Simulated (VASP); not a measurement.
LaAs:

```
La As
1.0
     0.00000    3.06250    3.06250
     3.06250    0.00000    3.06250
     3.06250    3.06250    0.00000
La As
1 1
Direct
  0.50000 0.50000 0.50000
  0.00000 0.00000 0.00000
```

The cell comes from a database or a generator and needn't be the stable form of this composition.

| Quantity | Value |
| --- | --- |
| Program | VASP 6.6.1 |
| Task | relaxation of cell and atoms |
| Functional | PBE |
| Potentials or basis | VASP PAW PBE potentials, release 64 (La, As) |
| Cutoff | 600 eV |
| k mesh | 12 × 12 × 12 |
| Occupations | gaussian, width 0.1 eV |
| Spin | no spin polarisation |

At the start: pressure 2.3 GPa; volume 28.72 Å³/atom.

Where does the relaxation end?

Over 3 steps the energy falls by 6.8 meV/atom and the volume is 29.69 Å³/atom (+3.4 %); space group Fm-3m (No. 225, to 0.05 Å).

The path:
```
step  energy change (eV)  largest force (eV/Å)  pressure (GPa)  volume (Å³)
   1              0.0000                0.0000            2.31        57.45
   2             -0.0053                0.0000           -1.62        60.96
   3             -0.0135                0.0000            0.00        59.38
```

Final structure:
```xyz
2
Lattice="0.0000 3.0965 3.0965 3.0965 0.0000 3.0965 3.0965 3.0965 0.0000" Properties=species:S:1:pos:R:3 pbc="T T T"
La    3.0965    3.0965    3.0965
As    0.0000    0.0000    0.0000
```

Run time: the PBE cell relaxation behind this (2 atoms in its input) took 2.8 min (wall time) on one MPI rank of Intel Xeon Platinum 8259CL (Skylake/Cascade Lake). Launch command: `mpirun -np 1 vasp_std > vasp.out`. The host was shared with other jobs, which can slow a run.
